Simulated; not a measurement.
**Charge transition levels of Nb started on a Si site next to a Si vacancy in α-quartz SiO2**

Supercell of 71 atoms (a = 9.902 Å, b = 9.902 Å, c = 10.886 Å, α = 90.00°, β = 90.00°, γ = 120.00°), the single k point (¼, ¼, ¼) without its symmetry partners, the program with PAW and plane waves, without spin–orbit coupling. Each charge state was relaxed with PBEsol; other functionals are single points on PBEsol atoms; where several starts ran, each row takes the lowest. The valence top and gap of the host come from its small cell on a dense mesh, with the band extrema sought between the mesh points, lined up by the mean potential. Energies hold the monopole and alignment terms (assumed dielectric constant 4.5) and put the Fermi level at the host's valence top.

PBEsol (host gap 5.72 eV):

| charge | energy less that of q = +1 (eV) | moment (μB) | nearest atoms to the placed atom or the middle of the vacant sites (Å) |
| --- | --- | --- | --- |
| +1 | 0.000 | 0 (no spin) | O 1.82, O 1.83, O 1.88, O 1.89 |
| −1 | 4.221 | 2.0 | O 1.71, O 1.89, O 1.91, O 1.91 |

(1) Where do the PBEsol transition levels lie? A level (q/q′) is [E(q′) − E(q)]/(q − q′).

HSE06 (host gap 7.67 eV):

| charge | energy less that of q = +1 (eV) | moment (μB) | nearest atoms to the placed atom or the middle of the vacant sites (Å) |
| --- | --- | --- | --- |
| +1 | 0.000 | 0 (no spin) | O 1.82, O 1.83, O 1.88, O 1.89 |
| −1 | 6.461 | 2.0 | O 1.71, O 1.89, O 1.91, O 1.91 |

(2) Where do the HSE06 transition levels lie? A level (q/q′) is [E(q′) − E(q)]/(q − q′).

r²SCAN (host gap 6.49 eV):

```csv
charge,energy less that of q = +1 (eV),moment (μB),nearest atoms to the placed atom or the middle of the vacant sites (Å)
+1,0.000,0 (no spin),"O 1.82, O 1.83, O 1.88, O 1.89"
−1,4.201,2.0,"O 1.71, O 1.89, O 1.91, O 1.91"
```

(3) Where do the r²SCAN transition levels lie? A level (q/q′) is [E(q′) − E(q)]/(q − q′).

Semilocal functionals tend to spread a hole or an electron that a hybrid traps, and a hybrid on PBEsol atoms lacks the distortion that traps it.

Each state relaxed from few starts and may have missed a lower structure; the structure can change with the charge, also beyond the atoms listed.

Results:

(1) Among the charges computed, from the valence top: (+1/−1) at 2.11 eV, across charges that are missing here (it is a level only if those are never the lowest).

(2) Among the charges computed, from the valence top: (+1/−1) at 3.23 eV, across charges that are missing here (it is a level only if those are never the lowest).

(3) Among the charges computed, from the valence top: (+1/−1) at 2.10 eV, across charges that are missing here (it is a level only if those are never the lowest).

All three functionals put the balance between +1 and −1 below the middle of their own gap. HSE06 places it highest above the valence top, probably in part because exact exchange lowers the oxygen 2p band edge, while PBEsol and r²SCAN nearly coincide despite their different gaps.

Electron counting suggests that oxygen, not niobium, governs the redox chemistry. Pentavalent Nb supplies only one electron more than the Si it replaces, too few to fill the oxygen orbitals left dangling by the neighbouring vacancy. Both charges are therefore still short of electrons, and the moment of 2.0 μB at −1 probably reflects unpaired oxygen 2p holes rather than a reduced Nb 4d shell. The contact of 1.71 Å in that state resembles a niobyl bond, as expected for an oxygen that has lost its Si partner and gains π donation into empty 4d orbitals. Its absence at +1 suggests that the added electrons restore this bond. A spin-polarised +1 state of lower energy would move the crossing upwards.

Wall time of the runs, where recorded: PBEsol single point (5 runs), 1.4 to 27 s each on 7 to 8 threads, plus one NVIDIA GB300 GPU for 3 of the runs; r2SCAN single point (7 runs), 1.6 to 40 s each on 2 to 8 threads, plus one NVIDIA GB300 GPU for 3 of the runs; HSE06 single point (7 runs), 3.9 s to 23 min each on 2 to 8 threads, plus one NVIDIA GB300 GPU for 3 of the runs; PBEsol relaxation (2 runs, 71 atoms), 44 s to 2.8 min each on 7 to 8 threads, plus one NVIDIA GB300 GPU for one of the runs. They ran on 2 to 8 threads of Arm Neoverse V2 (where recorded), plus one NVIDIA GB300 GPU for 10 of the runs. The times give a sense of scale, and aren't a controlled comparison. Some machines were shared, so the times are rough. The program was a development build.
